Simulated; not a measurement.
## CaZnSi2O6: ⁴³Ca NMR of the central transition

Cell: a measured structure from the Crystallography Open Database (COD), its atoms then relaxed with PBE in this cell.

```cif
data_CaZnSi2O6
_symmetry_space_group_name_H-M 'C2/c'
_symmetry_Int_Tables_number 15
_cell_length_a 9.7955
_cell_length_b 8.9781
_cell_length_c 5.2510
_cell_angle_alpha 90.000
_cell_angle_beta 106.033
_cell_angle_gamma 90.000
loop_
_atom_site_label
_atom_site_type_symbol
_atom_site_symmetry_multiplicity
_atom_site_Wyckoff_symbol
_atom_site_fract_x
_atom_site_fract_y
_atom_site_fract_z
Ca Ca 4 e 0.5000 0.7997 0.7500
Zn Zn 4 e 0.5000 0.4056 0.7500
Si Si 8 f 0.2869 0.0931 0.7292
O9 O 8 f 0.1156 0.0896 0.6445
O13 O 8 f 0.3597 0.2502 0.8253
O17 O 8 f 0.3521 0.0208 0.4927
```

One atom of each set is listed; the run and its k-mesh use a cell of 20 atoms with edges of 6.64, 6.64, 5.25 Å.

Method: Kohn–Sham DFT, r2SCAN, plane waves and PAW, scalar-relativistic, 500 eV cutoff, Γ-centred 4×4×5 k-points, Fermi–Dirac smearing 0.02 eV.

⁴³Ca has I = 7/2 and Q = -40.80 mb (Pyykkö 2018); at 21.1 T its Larmor frequency is ν₀ = 60.5 MHz. Only the quadrupole interaction is simulated: positions count from each site's isotropic chemical shift, and J coupling is left out, as are shift anisotropy and dipolar coupling, which fast spinning averages.

(1) What does the ⁴³Ca spectrum (fast magic-angle spinning) show for each site?

Results:

(1) 

```tsv
site	first shell	C_Q (MHz)	η	P_Q (MHz)	δ_QIS (ppm)	breadth (kHz)
Ca	8 O at 2.32–2.71 Å	-4.05	0.84	4.50	-14.1	1.92
```

δ_QIS = −(ν_Q²/30ν₀²)[I(I+1) − 3/4](1 + η²/3) × 10⁶ ppm with ν_Q = 3|C_Q|/[2I(2I−1)]; it falls as 1/B₀² in ppm, and the breadth as 1/B₀ in kHz.

The largest force is 0.4 eV/Å, so the atoms aren't at the calculated equilibrium and relaxing them would move these values.

Time and hardware: the run behind this (20 atoms in its input) needed 64 s of wall time on one thread of Intel Xeon Platinum 8488C (Sapphire Rapids). Launch command: `dft run input.yaml --threads 1 --pin off --max-ram 3072MiB --backend cpu --events-out ev --progress --plain --runs-dir out`. The host was shared with other jobs. The program was a development build.
